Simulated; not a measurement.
**Hg2TeSe: a single-point run**

Aim: a sound single-point run of Hg2TeSe. The structure is shown as the input types it. The cell is built on a prototype (ordering on zincblende) and needn't be the phase found in nature.

Method: density functional or hybrid calculation with the settings of its input, plane waves (as first typed).

3 further runs of the same task are left out: 3 that didn't finish.

## Step 1: The starting structure

The structure is trigonal, space group R3m (No. 160). Conventional cell: a = 4.517 Å, b = 4.517 Å, c = 22.087 Å, α = 90.00°, β = 90.00°, γ = 120.00°. Se (site symmetry 3m) is surrounded by 4 Hg at 2.67 to 2.73 Å. Te (site symmetry 3m) has 4 Hg at 2.81 to 2.84 Å as nearest neighbours. Around Hg (site symmetry 3m) lie 3 Se at 2.73 Å and 1 Te at 2.84 Å. Around Hg (site symmetry 3m) lie 1 Se at 2.67 Å and 3 Te at 2.81 Å.

The input asks for a charge of +2 e on the cell.

As a file:

```
Se Te Hg
1.0
     2.25837    1.30387    7.36234
    -2.25837    1.30387    7.36234
     0.00000   -2.60774    7.36234
Se Te Hg
1 1 2
Direct
  0.99952 0.99952 0.99952
  0.50081 0.50081 0.50081
  0.62938 0.62938 0.62938
  0.12029 0.12029 0.12029
```

## Step 2: Input and run

input.yaml

```yaml
crystal:
  lattice:
    - [2.2583694705, 1.3038702217, 7.3623433616]
    - [-2.2583694705, 1.3038702217, 7.3623433616]
    - [0.0, -2.6077404435, 7.3623433616]
  atoms:
    - { symbol: Se, position: [-0.0004783735, -0.0004783735, -0.0004783735] }
    - { symbol: Te, position: [0.5008136558, 0.5008136558, 0.5008136558] }
    - { symbol: Hg, position: [0.6293786244, 0.6293786244, 0.6293786244] }
    - { symbol: Hg, position: [0.1202860933, 0.1202860933, 0.1202860933] }
kpoints:
  mp_grid: { grid: [4, 4, 4] }
hamiltonian:
  xc: r2scan
scf:
  occupations: { method: fermi_dirac, width: 0.02 }
  n_extra_bands: 5
  max_iter: 100
output:
  forces: true
  stress: true
  eigenvalues: true
total_charge: 2
```

Run with:

```bash
> dft run input.yaml --threads 4 --pin off --max-ram 3686MiB --backend cpu --events-out ev --progress --plain --runs-dir out
```

**Question.** How will this run end, and is anything wrong with its input?

The run converged and reported no error. That alone doesn't make the input a sound one.

The suspect setting: total_charge is 2. The typed charge changes the electron count, so this is no longer the system that was meant.

The test: delete total_charge (the default then holds).

Cost: of two timed runs behind this (inputs of 4 atoms), the shorter needed 7.3 s of wall time and the longer 8.8 s, on 4 threads of Arm Neoverse N1. Among them: r2SCAN single point, 7.3 s. The hosts were shared, and the program was a development build.
